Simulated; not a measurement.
# CdF2 (Fm-3m) at 3 levels of theory

One geometry, relaxed with PBE; plane waves with PAW potentials, scalar-relativistic. No spin polarisation. Gaps are the least over mesh and band path; pressure is positive in compression, and isn't given for hybrids.

```cif
data_structure
_symmetry_space_group_name_H-M 'Fm-3m'
_symmetry_Int_Tables_number 225
_cell_length_a 5.4813
_cell_length_b 5.4813
_cell_length_c 5.4813
_cell_angle_alpha 90.000
_cell_angle_beta 90.000
_cell_angle_gamma 90.000
_cell_volume 164.68
loop_
_atom_site_label
_atom_site_type_symbol
_atom_site_symmetry_multiplicity
_atom_site_Wyckoff_symbol
_atom_site_fract_x
_atom_site_fract_y
_atom_site_fract_z
_atom_site_occupancy
Cd1 Cd 4 a 0.00000 0.00000 0.00000 1
F1 F 8 c 0.25000 0.25000 0.75000 1
```

```json
{"level": "PBE", "cutoff (eV)": "420", "k mesh": "8×8×8", "gap (eV)": "2.92", "pressure (GPa)": "0.0"}
{"level": "r2SCAN", "cutoff (eV)": "500", "k mesh": "8×8×8", "gap (eV)": "3.60", "pressure (GPa)": "-5.1"}
{"level": "HSE06", "cutoff (eV)": "420", "k mesh": "6×6×6", "gap (eV)": "5.00", "pressure (GPa)": "-"}
```

The cell was reached from a generator's guess, though it ends in a space group that the part of the Crystallography Open Database at hand lists for this formula.

Wall-clock times with 3 atoms in the input, where recorded: PBE cell relaxation (2 runs), 12 to 19 s each; PBE single point, 48 s; r2SCAN single point, 61 s; HSE06 single point, 14 min. They ran on one thread of Intel Xeon at 2.5 GHz (Skylake/Cascade Lake). This isn't a like-for-like benchmark. The hosts were shared, so the times are rough. The program was a development build.
